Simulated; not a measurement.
input.yaml

```yaml
crystal:
  lattice:
    - [2.6757685498, 0.0, 0.0]
    - [-1.3378842749, 2.3172835387, 0.0]
    - [0.0, 0.0, 4.5109622815]
  atoms:
    - { symbol: Si, position: [0.3333333333, 0.6666666667, 0.25] }
    - { symbol: Si, position: [0.6666666667, 0.3333333333, 0.75] }
hamiltonian:
  xc: rpbe
  pseudopotentials:
    kind: paw
    paw:
      Si: "pseudopotentials/Si.paw"
basis:
  ecutwfc: 420
  fft_grid_basis: typed
kpoints:
  mp_grid: { grid: [15, 15, 8], shift: [0, 0, 0] }
magnetization:
  spin_polarized: false
scf:
  occupations: { method: fermi_dirac, width: 0.1 }
  lower_state_search: "off"
output:
  stress: true
```

and its output:

```
Engine: dft, aarch64-unknown-linux-gnu
Pseudopotentials: kind: paw
Pseudopotential: Si, paw, valence charge 4, recommended cutoff 420 eV (normal) 
Functional definition: RPBE
  parameter kappa = 0.804
  parameter beta = 0.06672455060314922
  exchange = rpbe_x(kappa = kappa, mu = beta*pi^2/3)
  correlation = pbe_c(beta = beta)
Crystal: 2 atoms, lattice volume = 27.970 Å³
Basis set: ecut = 420 eV, 549 PW (Γ)
Bands: 8, of which v1, the nominal top of the filled ones, is band 4 counted from 1 (3 counted from 0)
Symmetry: 24 space group operations
Space group: P63/mmc (ITA 194), of the structure as read, at distance tolerance 3.0e-5 Å
k-points: 135 of 1800
Non-local potential: Si, projectors of the file, l = 0: 2, l = 1: 2, l = 2: 2
PAW form: soft (Blöchl's): semilocal exchange-correlation on the pseudo side does not see the compensation charge
PAW frozen core: Si, regenerated for the run's functional, and the local potential with it (the file was generated under x = pbe(κ = 0.804, μ = 0.2195149727645171), c = pbe(β = 0.06672455060314922))
PAW one-centre angular grid: Si, 110 points (default); XC on 64 Gauss nodes
Initial density: superposition of atomic densities (neutral atoms: chi_scale 0, normalization atom), corrected by the library's trained network
Initial wavefunctions: pseudopotential atomic-orbital guess
Functional: x = rpbe, c = pbe(β = 0.06672455060314922)
SCF iter   1: F=—  HF=-1276.731196 eV  |F-HF|=—  |Δ(HF+E_count)|=         —  Δρ=4.91e-3  dr2=5.03e-3  ethr=1.77e-3  ⟨swp⟩=5.1  Hψ=18673  notcnv=0  defer=12
automatic band count: the SCF goes on with 12 bands, as 8 were too few: the levels above may hold too much charge
SCF iter   2: F=—  HF=-1276.730902 eV  |F-HF|=—  |Δ(HF+E_count)|=   2.94e-4  Δρ=3.08e-3  dr2=2.05e-3  ethr=6.29e-5  ⟨swp⟩=1.0  Hψ=2707  notcnv=0  defer=12
SCF iter   3: F=—  HF=-1276.730525 eV  |F-HF|=—  |Δ(HF+E_count)|=   3.77e-4  Δρ=1.31e-4  dr2=1.97e-6  ethr=2.56e-5  ⟨swp⟩=2.0  Hψ=1875  notcnv=0  defer=12
SCF iter   4: F=—  HF=-1276.730528 eV  |F-HF|=—  |Δ(HF+E_count)|=   2.83e-6  Δρ=1.92e-5  dr2=7.70e-8  ethr=2.46e-8  ⟨swp⟩=2.6  Hψ=1946  notcnv=0  defer=12
iter 5 did not close the SCF: its close was put off for the readings that it lacked (scf_convergence_deferred on its scf_iter line)
SCF iter   5: F=-1276.730528 eV  HF=-1276.730528 eV  |F-HF|=2.15e-10  |Δ(HF+E_count)|=   7.54e-9  Δρ=2.32e-6  dr2=8.97e-10  ethr=9.62e-10  ⟨swp⟩=2.0  Hψ=1858  notcnv=0  defer=12
SCF iter   6: F=-1276.730528 eV  HF=-1276.730528 eV  |F-HF|=1.59e-12  |Δ(HF+E_count)|=  2.49e-10  Δρ=1.95e-7  dr2=6.86e-12  ethr=1.12e-11  ⟨swp⟩=1.0  Hψ=4034  notcnv=0
SCF 1 converged in 6 iterations: F = -1276.730528 eV  dr2 = 6.86e-12
SCF converged after 6 iterations
Free energy (F): -1276.730528 eV
Harris-Foulkes:  -1276.730528 eV  (|F-HF|=1.59e-12)
Internal energy: -1276.705420 eV  (E = F + TS)
E sigma→0 (E₀):  -1276.717974 eV
Entropy (-TS):   -0.025108 eV (-12.554 meV/atom)
Fermi energy:    11.307646 eV
--- Per-component energies (eV) ---
  E_band       = 43.670823
  E_kinetic    = 83.242801
  E_local      = 9.071315  (includes V_loc(G=0)·N_el)
  E_nonlocal   = 49.330271
  E_hartree    = 0.713190
  E_xc         = -112.627160
  E_vxc        = -96.101403  (∫ρ·V_xc dr)
  E_paw        = -1030.236446  (= ΣΔE_a)
  E_vpaw       = -3.298555  (= ΣTr[D̂ρ^β])
  E_aug_tail   = 0.000014  (compensation charges beyond the density's cutoff)
  E_ewald      = -276.151438
  E_core_change = -0.047966  (= ΣΔE_core)
  E_smearing   = -0.025108  (= −TS)
  E_closure    = 0.000000  (closes the sum)
  Σ components = -1276.730528   (vs F -1276.730528, Δ=0.00e0)
--- Stress (GPa, compression-positive) ---
        3.035362       0.000000       0.000000
        0.000000       3.035362       0.000000
        0.000000       0.000000       4.241140
  P = ⅓ Tr σ = 3.4373 GPa (34.373 kbar)
```

Cost: the RPBE equation of state behind this (2 atoms in its input) needed 1.1 s of wall time on 2 threads (processor not recorded). The program was a development build.
